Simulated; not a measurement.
# ZnBrI (Janus 1T monolayer) from LDA to hybrids

All numbers come from a plane-wave code. Non-magnetic throughout. Whether this structure exists isn't addressed.

The cell is ZnBrI (Janus 1T monolayer); cell and atoms were relaxed with r2SCAN. The sheet's in-plane cell has a = 3.930 Å, b = 3.930 Å (γ = 120.0°), and its outermost atoms lie 3.07 Å apart along the normal. Around Zn lie 3 Br at 2.68 Å and 3 I at 2.81 Å; around Br lie 3 Zn at 2.68 Å; around I lie 3 Zn at 2.81 Å.

```xyz
3
Lattice="3.9304 0.0000 0.0000 -1.9652 3.4039 0.0000 0.0000 0.0000 29.7531" Properties=species:S:1:pos:R:3 pbc="T T F"
Zn    0.0000    0.0000    9.0749
Br    0.0000    2.2692   10.4998
I     1.9652    1.1346    7.4253
```
Two periodic directions, a and b.

Relaxed lattice by functional, symmetry kept:
```tsv
functional	k mesh	a (Å)	thickness (Å)
PBE	12×12×1	3.964	3.10
r2SCAN	6×6×1	3.930	3.07
PBEsol	6×6×1	3.877	3.06
LDA	6×6×1	3.823	3.04
HSE06	6×6×1	3.940	3.07
```

Gaps on the r2SCAN cell, each the least over its mesh and the special points:
```csv
level,k mesh,gap (eV),kind,edges,least direct gap (eV)
LDA,12×12×1,2.03,indirect,Γ → M,2.41
PBE,12×12×1,2.19,indirect,Γ → M,2.62
PBE+SOC,12×12×1,1.84,indirect,Γ → M,2.27
r2SCAN,12×12×1,2.64,indirect,Γ → M,3.22
HSE06,6×6×1,3.22,indirect,Γ → M,3.70
HSE06+SOC,6×6×1,2.82,indirect,Γ → M,3.31
PBE0,6×6×1,3.91,indirect,Γ → M,4.38
```
PBE: smearing of 0.02 eV; the others have fixed occupations.
Wave cutoffs: 420 eV, 500 eV (r2SCAN). Run but not listed, since they were read on a mesh alone, on too coarse a mesh, or into states of the vacuum: LC-ωPBE, Hartree-Fock.

With HSE06 the valence top lies at Γ and the conduction bottom at M, 3.22 eV higher; the smallest vertical gap, at Γ, is 3.70 eV. Spin-orbit coupling changes the PBE gap by -0.355 eV, to 1.84 eV. Spin-orbit coupling changes the HSE06 gap by -0.394 eV, to 2.82 eV.

r2SCAN covers 43 % of the step from PBE to HSE06, while HSE06 needs about 13 times r2SCAN's rough cost (on a coarser mesh). For gaps to 0.1 eV, spin-orbit coupling (up to 0.39 eV here) has to be included. Among these functionals the gap stays indirect.

Only the levels marked +SOC include spin-orbit coupling.

For some runs the program warns that the potential is rough where the density is thin, which bears on empty states near the vacuum.

Time and hardware: 12 timed runs behind this (inputs of 3 atoms) needed 4.7 s to 9.2 min of wall time each (median 23 s), on 4 threads of Intel Xeon 6975P-C (Granite Rapids). For example: LDA single point, 4.7 s; LDA relaxation, 7.6 s; r2SCAN single point, 10 s; PBE relaxation, 22 s; PBE0 single point, 2.1 min; HSE06 relaxation, 6.3 min. Launch command: `dft run input.yaml --threads 4 --pin off --max-ram 5529MiB --backend cpu --events-out ev --progress --plain --runs-dir out`. This isn't a like-for-like benchmark. The hosts were shared, and the program was a development build.
